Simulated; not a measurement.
Theory: DFT PBE, scalar-relativistic, plane waves, PAW. All cells share a 420 eV cutoff and Γ-centred k meshes spaced about 0.3 Å⁻¹ or finer (0.25 for metals, 2π included). No spin polarisation.

A search for SnGe2 relaxed 32 candidates briefly (structure types from databases with the species swapped, cells proposed by chemical analogy and random cells on Wyckoff sites, of up to 6 atoms) and refined the best few, then tested the leader with random kicks and phonons.

The zero of energy is the elements' standard structures at the same level; no fitted shifts are applied. The references include grey tin.

Question: What did the search find?

Answer: Space group P-3m1 (No. 164), trigonal, a = 4.292 Å, c = 10.534 Å. Around Sn lie 3 Ge at 2.65 Å and 1 Sn at 2.87 Å; around Ge on its first site lie 1 Ge at 2.50 Å and 3 Sn at 2.65 Å; Ge on its second site has 4 Ge at 2.50–2.59 Å. It came from a cell proposed by chemical analogy (P-3m1). The next of the refined candidates lies 10 meV/atom higher, a margin that mesh noise or the functional's error could turn. Its energy over the elements is +0.04 eV/atom, and it has no gap on the mesh. Its phonons show no imaginary mode on the q points computed. With its atoms moved at random it came back. 1 other screened cell within 0.15 eV/atom of the leader went unrefined.

```
Sn Ge
1.0
     4.29229    0.00000    0.00000
    -2.14614    3.71723    0.00000
     0.00000    0.00000   10.53351
Sn Ge
2 4
Direct
  0.00000 0.00000 0.86360
  0.00000 0.00000 0.13640
  0.33333 0.66667 0.77339
  0.66667 0.33333 0.22661
  0.33333 0.66667 0.53630
  0.66667 0.33333 0.46370
```

It is the lowest found for this formula, but the separate elements lie lower; larger cells weren't tried. The zero gap may come from the functional, which often closes small gaps. The runs of the search kept here took about 280 CPU minutes on Intel(R) Xeon(R) Processor @ 2.50GHz (Skylake/Cascade Lake), a shared host. Some candidate types were left out of the draw beforehand, so a known form may be missing.

The coordinates describe an ordered, cubic-diamond-type stacking along the trigonal axis, with every atom fourfold bonded, so SnGe2 here is a layered arrangement of the parent lattice rather than a new bonding type. Its positive energy over the elements fits the known poor miscibility of germanium and tin. The two are close in electronegativity, so Sn–Ge bonds gain little ionic stabilisation to offset the size mismatch.

The Ge–Ge distances show where the strain sits. Bonds along the axis can relax to 2.50 Å, whereas those within the germanium bilayer are stretched to 2.59 Å by the lateral spacing shared with the larger tin atoms. This stretching, together with the tin content, probably lowers the antibonding s-like conduction states and favours a small or vanishing gap, despite the covalent framework.

The phonons and the kick test support a local minimum, consistent with a metastable phase. The energy of this ordered cell does not settle the stability of a disordered alloy, which configurational entropy would favour on heating.
